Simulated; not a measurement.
This input for NiF₂ (CdI2-type structure) was spoiled on purpose:

```yaml
crystal:
  lattice:
    - [3.100229070821, 0.0, 0.0]
    - [-1.55011453541, 2.684877132882, 0.0]
    - [0.0, 0.0, 5.1200151919]
  atoms:
    - { symbol: Ni, position: [0.0, 0.0, 0.0], spin: 2.0 }
    - { symbol: F, position: [0.3333333333333, 0.6666666666667, 0.191283971] }
    - { symbol: F, position: [0.6666666666667, 0.3333333333333, 0.808716029] }
basis:
  ecutwfc: 420
  ecutrho_ratio: 4
kpoints:
  mp_grid: { grid: [12, 12, 8] }
hamiltonian:
  xc: pbe
scf:
  max_iter: 100
output:
  forces: true
  stress: true
magnetization:
  spin_polarized: true
```

Launched as:
```sh
dft run input.yaml --threads 2 --pin off --max-ram 2662MiB --backend cpu --events-out ev --progress --plain --runs-dir out
```

Question: What is wrong with it?

Answer: No occupation method. Against the sound input: scf.occupations: {"method": "gaussian", "width": 0.05} → null (the cap on iterations is only a precaution).

What the program printed:

```
Error: YAML parse error: `scf.occupations.method` is required: fixed only where the cell keeps a band gap throughout the run, explicit beside scf.occupations.values (under evaluate: without them), else a smearing such as fermi_dirac (scf.occupations.width is optional; its entry in the input reference gives the default)
```

The input was refused before any iteration. Run time: 0.02 s on 2 threads of Arm Neoverse V1, on a shared host, peak memory 0.022 GiB. The run before the change (PBE, 420 eV, 12×12×8 mesh) gave:

| run | P (GPa) | gap on the mesh (eV) | cell moment (μB) | largest force component (eV/Å) |
| --- | --- | --- | --- | --- |
| sound | 0.0 | 1.48 | 2.00 | 0.000 |

The two runs also differ in their start: the sound one had the moments 1.82, 0.00, 0.00 μB typed, and went on from the state of an earlier run.

The start was a prototype's sites filled with these elements. The Crystallography Open Database lists the compound in space group P42/mnm, so this is a trial structure.

Of that run: Semilocal functionals underestimate band gaps, commonly by a third or more. The run wasn't fully tested for a lower electronic state. The moments were started parallel, and the real magnetic order may be another.
